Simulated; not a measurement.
# AlGaN2: gaps at several levels of theory, part 2 of 2

Aim: the band edges of AlGaN2 at several levels of theory, all at one geometry, and what each level costs.

DFT PBEsol, scalar-relativistic, plane waves, PAW. The steps go on from the part before. Steps at another level of theory say so in their titles or inputs.

**6. The run at PBEsol, spin-orbit coupling**

The input, input.yaml:

```yaml
crystal:
  lattice:
    - [-0.00272178, 0.0, -5.0950598127]
    - [3.144742979, 5.4504327101, 0.0016756829]
    - [3.144742979, -5.4504327101, 0.0016756829]
  atoms:
    - { symbol: Al, position: [0.0020994909, 0.1681392703, 0.3352313376] }
    - { symbol: Al, position: [0.0022562282, 0.1664762979, 0.8319380402] }
    - { symbol: Ga, position: [0.0013363267, 0.6670113819, 0.3346862667] }
    - { symbol: Ga, position: [0.0012676568, 0.6653136498, 0.8313260088] }
    - { symbol: Al, position: [0.5022562282, 0.3319380402, 0.6664762979] }
    - { symbol: Ga, position: [0.5012676568, 0.3313260088, 0.1653136498] }
    - { symbol: Al, position: [0.5020994909, 0.8352313376, 0.6681392703] }
    - { symbol: Ga, position: [0.5013363267, 0.8346862667, 0.1670113819] }
    - { symbol: "N", position: [0.6296968446, 0.1707749342, 0.3405768671] }
    - { symbol: "N", position: [0.6278361518, 0.1635634583, 0.8264455297] }
    - { symbol: "N", position: [0.6187806669, 0.6695033519, 0.3398088275] }
    - { symbol: "N", position: [0.6167266342, 0.6629028812, 0.826301897] }
    - { symbol: "N", position: [0.1278361518, 0.3264455297, 0.6635634583] }
    - { symbol: "N", position: [0.1167266342, 0.326301897, 0.1629028812] }
    - { symbol: "N", position: [0.1296968446, 0.8405768671, 0.6707749342] }
    - { symbol: "N", position: [0.1187806669, 0.8398088275, 0.1695033519] }
basis:
  ecutwfc: 420
kpoints:
  mp_grid: { grid: [6, 4, 4] }
  band_path: { path: [[0.0, 0.0, 0.0], [0.05, 0.0, 0.0]], npoints: 1 }
hamiltonian:
  xc: pbesol
scf:
  occupations: { method: gaussian, width: 0.02 }
  n_extra_bands: 22
output:
  eigenvalues: true
magnetization:
  noncollinear: true
  spin_orbit: true
```

Started as:

```console
$ dft run input.yaml --threads 4 --pin off --max-ram 10240MiB --backend cpu --events-out ev --progress --plain --runs-dir out
```

Log:

```text
[... 43 lines left out ...]
SCF 1 converged in 10 iterations: F = -20115.466407 eV  dr2 = 3.26e-8
NSCF: frozen V_eff on 2 k-points
SCF converged after 10 iterations
Magnetization: |M| = 0.0000 μB,  M = (+0.0000, +0.0000, +0.0000) μB
Absolute magnetization: 0.0000 μB (∫|m|)
  site 0: m = (+0.0000, +0.0000, +0.0000) μB, |m| = 0.0000 μB  (R = 0.78 Å)
  site 1: m = (+0.0000, +0.0000, +0.0000) μB, |m| = 0.0000 μB  (R = 0.78 Å)
  site 2: m = (+0.0000, +0.0000, +0.0000) μB, |m| = 0.0000 μB  (R = 0.80 Å)
  site 3: m = (+0.0000, +0.0000, +0.0000) μB, |m| = 0.0000 μB  (R = 0.80 Å)
  site 4: m = (+0.0000, +0.0000, +0.0000) μB, |m| = 0.0000 μB  (R = 0.78 Å)
  site 5: m = (+0.0000, +0.0000, +0.0000) μB, |m| = 0.0000 μB  (R = 0.80 Å)
  site 6: m = (+0.0000, +0.0000, +0.0000) μB, |m| = 0.0000 μB  (R = 0.78 Å)
  site 7: m = (+0.0000, +0.0000, +0.0000) μB, |m| = 0.0000 μB  (R = 0.80 Å)
  site 8: m = (+0.0000, +0.0000, +0.0000) μB, |m| = 0.0000 μB  (R = 0.78 Å)
  site 9: m = (+0.0000, +0.0000, +0.0000) μB, |m| = 0.0000 μB  (R = 0.78 Å)
  site 10: m = (+0.0000, +0.0000, +0.0000) μB, |m| = 0.0000 μB  (R = 0.78 Å)
  site 11: m = (+0.0000, +0.0000, +0.0000) μB, |m| = 0.0000 μB  (R = 0.78 Å)
  site 12: m = (+0.0000, +0.0000, +0.0000) μB, |m| = 0.0000 μB  (R = 0.78 Å)
  site 13: m = (+0.0000, +0.0000, +0.0000) μB, |m| = 0.0000 μB  (R = 0.78 Å)
  site 14: m = (+0.0000, +0.0000, +0.0000) μB, |m| = 0.0000 μB  (R = 0.78 Å)
  site 15: m = (+0.0000, +0.0000, +0.0000) μB, |m| = 0.0000 μB  (R = 0.78 Å)
Free energy (F): -20115.466407 eV
Harris-Foulkes:  -20115.466407 eV  (|F-HF|=2.25e-8)
Internal energy: -20115.466407 eV  (E = F + TS)
E sigma→0 (E₀):  -20115.466407 eV
Fermi energy:    9.796617 eV
--- Per-component energies (eV) ---
  E_band       = -5.198093
  E_kinetic    = 1621.838119
  E_local      = -10090.423929  (includes V_loc(G=0)·N_el)
  E_nonlocal   = 2125.568155
  E_hartree    = 4573.124861
  E_xc         = -913.449898
  E_vxc        = -965.253394  (∫ρ·V_xc dr)
  E_paw        = -10616.454564  (= ΣΔE_a)
  E_vpaw       = -1843.175427  (= ΣTr[D̂ρ^β])
  E_aug_tail   = 0.000537  (compensation charges beyond the density's cutoff)
  E_ewald      = -6819.434785
  E_core_change = 3.765097  (= ΣΔE_core)
  E_smearing   = -0.000000  (= −TS)
  E_closure    = -0.000000  (closes the sum)
  Σ components = -20115.466407   (vs F -20115.466407, Δ=0.00e0)
--- Band table (eV; the first three rows and the last of 34) ---
  k-point 0: bands = ["-7.2137", "-7.2137", "-6.2542", "-6.2542", "-6.1381", "-6.1381", "-5.9943", "-5.9943", "-5.9615", "-5.9615", "-5.7771", "-5.7771", "-5.5783", "-5.5783", "-5.3979", "-5.3979", "-4.9519", "-4.9519", "-4.9224", "-4.9224", "-4.8261", "-4.8261", "-4.7762", "-4.7762", "-4.6927", "-4.6927", "-4.5830", "-4.5830", "-4.5726", "-4.5726", "-4.5319", "-4.5319", "-4.4996", "-4.4996", "-4.4778", "-4.4778", "-4.4524", "-4.4524", "-4.4269", "-4.4269", "-4.3848", "-4.3848", "-4.0599", "-4.0599", "-3.8791", "-3.8791", "-3.6794", "-3.6794", "-3.5974", "-3.5974", "-3.2553", "-3.2553", "-3.1425", "-3.1425", "-3.0318", "-3.0318", "1.6788", "1.6788", "2.1230", "2.1230", "2.4087", "2.4087", "2.5886", "2.5886", "3.3382", "3.3382", "3.6156", "3.6156", "3.9411", "3.9411", "4.4616", "4.4616", "4.6124", "4.6124", "4.7140", "4.7140", "5.9329", "5.9329", "5.9434", "5.9434", "5.9615", "5.9615", "6.2363", "6.2363", "6.3127", "6.3127", "6.3570", "6.3570", "7.3483", "7.3483", "7.3716", "7.3716", "7.4783", "7.4783", "7.6111", "7.6111", "7.6256", "7.6256", "8.2536", "8.2536", "8.3162", "8.3162", "8.3279", "8.3279", "11.2653", "11.2653", "13.3084", "13.3084", "13.3141", "13.3141", "13.6790", "13.6790", "13.9100", "13.9100", "13.9358", "13.9358", "14.1303", "14.1303", "14.2209", "14.2209", "14.7774", "14.7774", "15.2770", "15.2770", "15.9210", "15.9210"]
  k-point 1: bands = ["-7.0442", "-7.0435", "-6.3000", "-6.2702", "-6.1881", "-6.1614", "-6.0438", "-6.0290", "-5.9417", "-5.9241", "-5.8116", "-5.7924", "-5.6161", "-5.5867", "-5.4201", "-5.4108", "-4.9574", "-4.9432", "-4.9264", "-4.9184", "-4.8666", "-4.8226", "-4.8032", "-4.7621", "-4.7134", "-4.6771", "-4.6058", "-4.5884", "-4.5795", "-4.5584", "-4.5383", "-4.5271", "-4.5089", "-4.4937", "-4.4909", "-4.4737", "-4.4584", "-4.4486", "-4.4385", "-4.4241", "-4.3975", "-4.3837", "-4.2438", "-4.1934", "-3.9931", "-3.9760", "-3.8059", "-3.7852", "-3.5925", "-3.5297", "-3.2716", "-3.2476", "-3.0890", "-3.0403", "-2.9426", "-2.8856", "1.9210", "1.9265", "2.4478", "2.4516", "2.7616", "2.7655", "2.9875", "2.9901", "3.5488", "3.5561", "3.7530", "3.7707", "3.9846", "3.9931", "4.3358", "4.3398", "4.4986", "4.5058", "4.6606", "4.6659", "5.3120", "5.3290", "5.4227", "5.4303", "6.1160", "6.1169", "6.4271", "6.4379", "6.4549", "6.4657", "6.5137", "6.5204", "6.9085", "6.9207", "6.9796", "6.9864", "7.0597", "7.0654", "7.1637", "7.1661", "7.3451", "7.3542", "7.6290", "7.6307", "8.1787", "8.1876", "8.2342", "8.2365", "12.1721", "12.1762", "13.7202", "13.7386", "13.9960", "13.9977", "14.0506", "14.0549", "14.2199", "14.2282", "14.4360", "14.4393", "14.5708", "14.5768", "14.7163", "14.7217", "15.1276", "15.1307", "15.5185", "15.5213", "16.1721", "16.1743"]
  k-point 2: bands = ["-6.6900", "-6.6900", "-6.5431", "-6.5431", "-6.1961", "-6.1961", "-6.0644", "-6.0644", "-5.8885", "-5.8885", "-5.8449", "-5.8449", "-5.6252", "-5.6252", "-5.4313", "-5.4313", "-4.9509", "-4.9509", "-4.9097", "-4.9097", "-4.8695", "-4.8695", "-4.8156", "-4.8156", "-4.7016", "-4.7016", "-4.6128", "-4.6128", "-4.5637", "-4.5637", "-4.5362", "-4.5362", "-4.5090", "-4.5090", "-4.4824", "-4.4824", "-4.4547", "-4.4547", "-4.4233", "-4.4233", "-4.4006", "-4.4006", "-4.3681", "-4.3681", "-4.0193", "-4.0193", "-3.8660", "-3.8660", "-3.4744", "-3.4744", "-3.2966", "-3.2966", "-3.0005", "-3.0005", "-2.8901", "-2.8901", "2.4630", "2.4630", "2.7228", "2.7228", "3.1091", "3.1091", "3.4694", "3.4694", "3.5032", "3.5032", "3.7917", "3.7917", "4.3849", "4.3849", "4.4167", "4.4167", "4.5440", "4.5440", "4.6530", "4.6530", "4.9046", "4.9046", "5.1206", "5.1206", "5.5697", "5.5697", "5.9539", "5.9539", "6.3831", "6.3831", "6.4026", "6.4026", "6.5026", "6.5026", "6.6452", "6.6452", "6.6732", "6.6732", "6.7271", "6.7271", "7.6735", "7.6735", "7.7756", "7.7756", "7.8564", "7.8564", "8.0784", "8.0784", "13.3400", "13.3400", "13.5079", "13.5079", "13.9762", "13.9762", "14.0124", "14.0124", "14.7630", "14.7630", "15.0711", "15.0711", "15.6496", "15.6496", "15.7731", "15.7731", "16.0559", "16.0559", "16.1164", "16.1164", "16.2241", "16.2241"]
  k-point 33: bands = ["-6.2823", "-6.2823", "-6.2770", "-6.2770", "-6.1177", "-6.1177", "-6.1141", "-6.1141", "-5.8338", "-5.8338", "-5.8278", "-5.8278", "-5.5949", "-5.5949", "-5.5949", "-5.5949", "-4.9187", "-4.9187", "-4.9029", "-4.9029", "-4.8111", "-4.8111", "-4.7921", "-4.7921", "-4.6852", "-4.6852", "-4.6846", "-4.6846", "-4.6220", "-4.6220", "-4.5919", "-4.5919", "-4.4767", "-4.4767", "-4.4752", "-4.4752", "-4.4457", "-4.4457", "-4.4248", "-4.4248", "-4.2940", "-4.2940", "-4.2788", "-4.2788", "-4.1449", "-4.1449", "-4.1331", "-4.1331", "-3.5774", "-3.5774", "-3.5654", "-3.5654", "-3.4610", "-3.4610", "-3.4488", "-3.4488", "2.7594", "2.7594", "2.7602", "2.7602", "2.8383", "2.8383", "2.8399", "2.8399", "4.1250", "4.1250", "4.1261", "4.1261", "4.1794", "4.1794", "4.1810", "4.1810", "5.1421", "5.1421", "5.1431", "5.1431", "5.1792", "5.1792", "5.1805", "5.1805", "6.4917", "6.4917", "6.4931", "6.4931", "6.5136", "6.5136", "6.5143", "6.5143", "7.0371", "7.0371", "7.0416", "7.0416", "7.0564", "7.0564", "7.0671", "7.0671", "7.2261", "7.2261", "7.2307", "7.2307", "7.2536", "7.2536", "7.2639", "7.2639", "14.0054", "14.0054", "14.0067", "14.0067", "14.0663", "14.0663", "14.0681", "14.0681", "14.6130", "14.6130", "14.6175", "14.6175", "14.7055", "14.7055", "14.7074", "14.7074", "16.1937", "16.1937", "16.1991", "16.1991", "16.4580", "16.4580"]
```

Run time: 44 s. Hardware: 4 threads of Intel Xeon 6975P-C (Granite Rapids), shared host; peak memory 2.8 GiB.

Levels at named points, in eV from the top of the last band filled by count:

| point | band 102 | band 103 | band 104 | band 105 | band 106 | band 107 |
| --- | --- | --- | --- | --- | --- | --- |
| Γ | -0.01 | 0.00 | 0.00 | 2.94 | 2.94 | 4.98 |
| near G | -0.04 | -0.01 | -0.01 | 3.00 | 3.00 | 4.98 |

**7. The run at r2SCAN**

input.yaml, as its differences from that of step 6:

```diff
@@ -23,3 +23,3 @@
 basis:
-  ecutwfc: 420
+  ecutwfc: 500
 kpoints:
@@ -28,10 +28,13 @@
 hamiltonian:
-  xc: pbesol
+  xc: r2scan
 scf:
   occupations: { method: gaussian, width: 0.02 }
-  n_extra_bands: 22
+  n_extra_bands: 11
 output:
+  forces: true
+  stress: true
   eigenvalues: true
-magnetization:
-  noncollinear: true
-  spin_orbit: true
+  write_density: true
+  write_potential: true
+  elf: true
+  volumetric_format: npy
```

Started as:

```console
$ dft run input.yaml --threads 4 --pin off --max-ram 10240MiB --backend cpu --events-out ev --progress --plain --runs-dir out
```

Log, shortened:

```text
Warning: RAYON_NUM_THREADS=4 ignored (pool sized by the plan → 4); use --threads N
scf.n_extra_bands = 11 over 52 filled bands (N_el = 104.0): the run solves 63 bands
[...]
[... 1 set-up line as earlier in the session ...]
Pseudopotential: Al, paw, valence charge 3, recommended cutoff 500 eV (meta_gga), Al.paw
Pseudopotential: Ga, paw, valence charge 13, recommended cutoff 500 eV (meta_gga), Ga.paw
Pseudopotential: N, paw, valence charge 5, recommended cutoff 500 eV (meta_gga), N.paw
[...]
  atom   5  Al    -0.00643309     0.01188265    -0.00067402
  atom   6  Ga     0.00938939    -0.00193014    -0.01255851
  atom   7  Al    -0.01656366     0.00375542     0.01402525
  atom   8  Ga     0.00058061    -0.00462092    -0.00350098
[...]
--- Stress (GPa, compression-positive) ---
       -0.530572       0.000000      -0.017907
        0.000000      -0.590405       0.000000
       -0.017899       0.000000      -0.567180
  P = ⅓ Tr σ = -0.5627 GPa (-5.627 kbar)
--- Band table (eV; the first three rows and the last of 34) ---
[...]
```

Run time: 11 s. Hardware: 4 threads of Intel Xeon 6975P-C (Granite Rapids), shared host; peak memory 1.1 GiB.

Levels at named points, in eV from the top of the last band filled by count:

| point | band 50 | band 51 | band 52 | band 53 | band 54 | band 55 |
| --- | --- | --- | --- | --- | --- | --- |
| Γ | -0.07 | -0.01 | 0.00 | 3.51 | 5.69 | 5.72 |
| near G | -0.11 | -0.05 | -0.01 | 3.57 | 5.69 | 5.72 |

**8. The ladder**

| level | k mesh | gap (eV) | least direct gap (eV) | top at | bottom at | CPU time (s) |
| --- | --- | --- | --- | --- | --- | --- |
| PBEsol | 6×4×4 | 2.94 | 2.94 | Γ | Γ | 22 |
| PBEsol on the hybrid's mesh | 4×4×4 | 2.94 | 2.94 | Γ | Γ | 14 |
| HSE06 | 4×4×4 | 4.32 | 4.32 | Γ | Γ | 290 |
| PBEsol, spin-orbit coupling | 6×4×4 | 2.94 | 2.94 | Γ | Γ | 170 |
| r2SCAN | 6×4×4 | 3.51 | 3.51 | Γ | Γ | 42 |

Gaps are by band count over the mesh and the named points; a gap of 0 means that the bands overlap or touch.

**9. Outcome**

This closing draws on all 2 parts.

```
                        quantity            value
                     gap, PBEsol  2.94 eV, direct
                      gap, HSE06  4.32 eV, direct
gap, PBEsol, spin-orbit coupling  2.94 eV, direct
                     gap, r2SCAN  3.51 eV, direct
```

In words: The gap runs from 2.94 eV (PBEsol, spin-orbit coupling) to 4.32 eV (HSE06). HSE06 took about 13 times the CPU time of PBEsol, on unlike meshes where the table says so.
